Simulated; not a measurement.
Structure optimisation: palladium, A15

Level of theory: DFT, PBE, plane waves (420 eV) with PAW, scalar-relativistic.

k-point mesh 5×5×5, Fermi-Dirac smearing 0.05 eV, starting moments 0.50 ×8 μB. Cell and atoms relax.

Starting structure:

```yaml
crystal:
  lattice:
    - [4.9008408999, 0.0, 0.0]
    - [0.0, 4.9008408999, 0.0]
    - [0.0, 0.0, 4.9008408999]
  atoms:
    - { symbol: Pd, position: [0.0, 0.0, 0.0], spin: 0.5 }
    - { symbol: Pd, position: [0.5, 0.5, 0.5], spin: 0.5 }
    - { symbol: Pd, position: [0.25, 0.0, 0.5], spin: 0.5 }
    - { symbol: Pd, position: [0.75, 0.0, 0.5], spin: 0.5 }
    - { symbol: Pd, position: [0.5, 0.25, 0.0], spin: 0.5 }
    - { symbol: Pd, position: [0.5, 0.75, 0.0], spin: 0.5 }
    - { symbol: Pd, position: [0.0, 0.5, 0.25], spin: 0.5 }
    - { symbol: Pd, position: [0.0, 0.5, 0.75], spin: 0.5 }
hamiltonian:
  xc: pbe
  pseudopotentials:
    kind: paw
    paw:
      Pd: "pseudopotentials/Pd.paw"
basis:
  ecutwfc: 420
  fft_grid_basis: typed
kpoints:
  mp_grid: { grid: [5, 5, 5], shift: [0, 0, 0] }
magnetization:
  spin_polarized: true
scf:
  occupations: { method: fermi_dirac, width: 0.05 }
relax:
  max_steps: 60
  f_tol: 0.01
  cell: {}
```

Task: The pressure at the start is 13.0 GPa. By how much does the volume change?

Result: From 14.71 to 15.76 Å³ per atom, 7.1 %. The final cell has a = 5.015 Å.

Task: How much energy does the relaxation gain?

Result: 39.5 meV per atom.

Task: Which magnetic state does it end in?

Result: non-magnetic.

Timing: the PBE relaxation behind this (8 atoms in its input) took 67 s of wall time on 2 threads (processor not recorded). The program was a development build.
